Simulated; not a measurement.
## Which of these structures of EuS lies lowest?

Theory: DFT, PBE, all-electron LAPW, scalar-relativistic.

Each cell is taken as listed (from a database or a relaxation; residual pressures are under 0.6 GPa and forces under 0.08 eV/Å), on meshes of about 0.2 Å⁻¹ spacing; energies are extrapolated to zero smearing, with no zero-point or thermal terms. Other structures, the observed one among them, may be missing from this set and lie lower. All runs are spin-polarised from parallel starts; other orders weren't tried.

Semilocal functionals without a Hubbard term describe localised f shells poorly; where the shell is localised, the real material differs.

No spin–orbit coupling, which matters for the heavy atoms here.

(1) Order the structures by energy per atom, lowest first, and give the differences.
A.
```cif
data_structure
_symmetry_space_group_name_H-M 'Fm-3m'
_symmetry_Int_Tables_number 225
_cell_length_a 5.8484
_cell_length_b 5.8484
_cell_length_c 5.8484
_cell_angle_alpha 90.000
_cell_angle_beta 90.000
_cell_angle_gamma 90.000
_cell_volume 200.04
loop_
_atom_site_label
_atom_site_type_symbol
_atom_site_symmetry_multiplicity
_atom_site_Wyckoff_symbol
_atom_site_fract_x
_atom_site_fract_y
_atom_site_fract_z
_atom_site_occupancy
Eu1 Eu 4 a 0.00000 0.00000 0.00000 1
S1 S 4 b 0.50000 0.00000 0.00000 1
```
(rocksalt type, relaxed by us; 10×10×10 mesh on the primitive cell, smearing 0.08 eV, P = 0.1 GPa, final moment 3.48 μB/atom)
B.
Space group F-43m (No. 216). a = 6.506 Å, b = 6.506 Å, c = 6.506 Å, α = 90.00°, β = 90.00°, γ = 90.00°
```
atom  site  symmetry       x       y       z
  Eu    4a      -43m  0.0000  0.0000  0.0000
   S    4d      -43m  0.2500  0.2500  0.7500
```
(zincblende type, relaxed by us; 9×9×9 mesh on the primitive cell, smearing 0.05 eV, P = 0.1 GPa, final moment 3.50 μB/atom)

Answers

(1) A (0 meV/atom), B (317 meV/atom).

Run times: of two timed runs behind this (inputs of 2 atoms), the shorter took 81 s of wall time and the longer 98 s, on one thread (processor not recorded). Launch command: `dft run input.yaml --threads 1 --pin off --max-ram 3072MiB --backend cpu --events-out ev --progress --plain --runs-dir out`. The program was a development build.
